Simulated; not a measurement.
# SiC: a single-point run

Wanted: a converged single-point run for SiC, and a check of what comes out. The structure is shown as the input types it. The cell is built on a prototype (NiAs type) and needn't be the phase found in nature.

Computed with an electronic-structure code (density functional or hybrid calculation with the settings of its input, plane waves (as first typed), unless a step's input says otherwise).

3 further runs of the same task are left out: 3 that didn't finish.

### 1 The system as given

The structure is hexagonal, space group P6_3/mmc (No. 194). Conventional cell: a = 2.857 Å, b = 2.857 Å, c = 4.702 Å, α = 90.00°, β = 90.00°, γ = 120.00°. Si (site symmetry -3m) has 6 C at 2.03 Å as nearest neighbours. C (site symmetry -6m2) has 6 Si at 2.03 Å as nearest neighbours.

As a file:

```cif
data_structure
_symmetry_space_group_name_H-M 'P6_3/mmc'
_symmetry_Int_Tables_number 194
_cell_length_a 2.8569
_cell_length_b 2.8569
_cell_length_c 4.7020
_cell_angle_alpha 90.000
_cell_angle_beta 90.000
_cell_angle_gamma 120.000
_cell_volume 33.23
loop_
_atom_site_label
_atom_site_type_symbol
_atom_site_symmetry_multiplicity
_atom_site_Wyckoff_symbol
_atom_site_fract_x
_atom_site_fract_y
_atom_site_fract_z
_atom_site_occupancy
Si1 Si 2 a 0.00000 0.00000 0.00000 1
C1 C 2 c 0.33333 0.66667 0.25000 1
```

### 2 Running it

Input file input.yaml:

```yaml
crystal:
  lattice:
    - [2.856852842, 0.0, 0.0]
    - [-1.428426421, 2.474107136, 0.0]
    - [0.0, 0.0, 4.7019938879]
  atoms:
    - { symbol: Si, position: [0.0, 0.0, 0.0] }
    - { symbol: Si, position: [0.0, 0.0, 0.5] }
    - { symbol: C, position: [0.3333333333, 0.6666666667, 0.25] }
    - { symbol: C, position: [0.6666666667, 0.3333333333, 0.75] }
kpoints:
  mp_grid: { grid: [9, 9, 4] }
hamiltonian:
  xc: pbe
scf:
  occupations: { method: methfessel_paxton, width: 1.5 }
  n_extra_bands: 5
output:
  forces: true
  stress: true
  eigenvalues: true
```

Launch:

```
dft run input.yaml --threads 4 --pin off --max-ram 3686MiB --backend cpu --events-out ev --progress --plain --runs-dir out
```

**Question.** How will this run end, and is anything wrong with its input?

This run ends as converged. Convergence says nothing about whether the input makes sense.

In the input, scf.occupations.method is methfessel_paxton; scf.occupations.width is 1.5. The width is far wider than usual, so occupations near the Fermi level are blurred and the entropy term grows.

The test: set scf.occupations.method to fermi_dirac and scf.occupations.width to 0.02.

Timing: of two timed runs behind this (inputs of 4 atoms), the shorter took 0.42 s of wall time and the longer 0.43 s, on 4 threads of Arm Neoverse V1. For example: PBE single point, 0.43 s. The hosts were shared, so the times are rough. The program was a development build.
